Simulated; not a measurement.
What a trial cell of Al₃Si₂F relaxes into

Method: DFT PBE, scalar-relativistic, plane waves, PAW. Cutoff 420 eV, Gaussian smearing, Γ-centred meshes. Cell and atoms relax first on a coarse mesh, the cell is then made exact in the group found at 0.06 to 0.08 Å, and last on a converged mesh; the steps can't lower the symmetry of their start. No spin polarisation.

The guess for Al₃Si₂F was proposed by analogy with related compounds (Immm, No. 71). Its size is a guess.

```
Al Si F
1.0
    -1.70750    2.41500    5.12500
     1.70750   -2.41500    5.12500
     1.70750    2.41500   -5.12500
Al Si F
3 2 1
Direct
  0.83330 0.33330 0.50000
  0.16670 0.66670 0.50000
  0.50000 0.00000 0.50000
  0.66670 0.66670 0.00000
  0.33330 0.33330 0.00000
  0.00000 0.00000 0.00000
```

The zero of energy is the elements' standard structures at the same level (F₂ as a molecule); no fitted shifts are applied.

Q: Describe the relaxed structure.

A: The symmetry stays Immm (No. 71). The volume per atom grows by 12.7 %, from 14.1 to 15.9 Å³. The shortest distance goes from 2.41 Å (Al–F and Al–Si) to 2.53 Å (Al–F and Al–Si). Conventional cell: a = 2.873 Å, b = 5.055 Å, c = 13.121 Å. Around Al on a site of symmetry mm2 lie 2 Si at 2.53 Å, 2 F at 2.56 Å, 2 Si at 2.72 Å and 2 Al at 2.87 Å; around Al on a site of symmetry mmm lie 2 F at 2.53 Å, 4 Si at 2.56 Å and 2 Al at 2.87 Å; Si has 4 Al at 2.53–2.56 Å, 2 Al at 2.72 Å and 2 Si at 2.87 Å; around F lie 6 Al at 2.53–2.56 Å and 2 F at 2.87 Å (long contacts).

```cif
data_structure
_symmetry_space_group_name_H-M 'Immm'
_symmetry_Int_Tables_number 71
_cell_length_a 2.8727
_cell_length_b 5.0549
_cell_length_c 13.1211
_cell_angle_alpha 90.000
_cell_angle_beta 90.000
_cell_angle_gamma 90.000
_cell_volume 190.53
loop_
_atom_site_label
_atom_site_type_symbol
_atom_site_symmetry_multiplicity
_atom_site_Wyckoff_symbol
_atom_site_fract_x
_atom_site_fract_y
_atom_site_fract_z
_atom_site_occupancy
Al1 Al 4 j 0.50000 0.00000 0.83837 1
Al2 Al 2 d 0.00000 0.50000 0.00000 1
Si1 Si 4 i 0.00000 0.00000 0.66195 1
F1 F 2 a 0.00000 0.00000 0.00000 1
```

Q: Give its energy and gap.

A: The energy over the elements is −0.33 eV/atom. The gap on the 12×12×12 mesh of the 6-atom cell is 0 eV (a metal).

The last run used Gaussian smearing of 0.10 eV. Symmetry constrained the relaxation, so the result can be a saddle point. Another cell of the same search, in C2/c, lies 181 meV/atom lower, so this cell isn't the stable form at this level.

Wall time of the runs, where recorded: PBE single point (2 runs, 6 atoms), 6 to 6.1 s each; PBE cell relaxation (3 runs, 6 to 12 atoms), 6.8 s to 2.6 min each. They ran on one thread of AMD EPYC 9R45 (Zen 5). Launch command: `dft run input.yaml --threads 1 --pin off --max-ram 2560MiB --backend cpu --events-out ev --progress --plain --runs-dir out`. The times give a sense of scale, and aren't a controlled comparison. The hosts were shared, so the times are rough. The program was a development build.
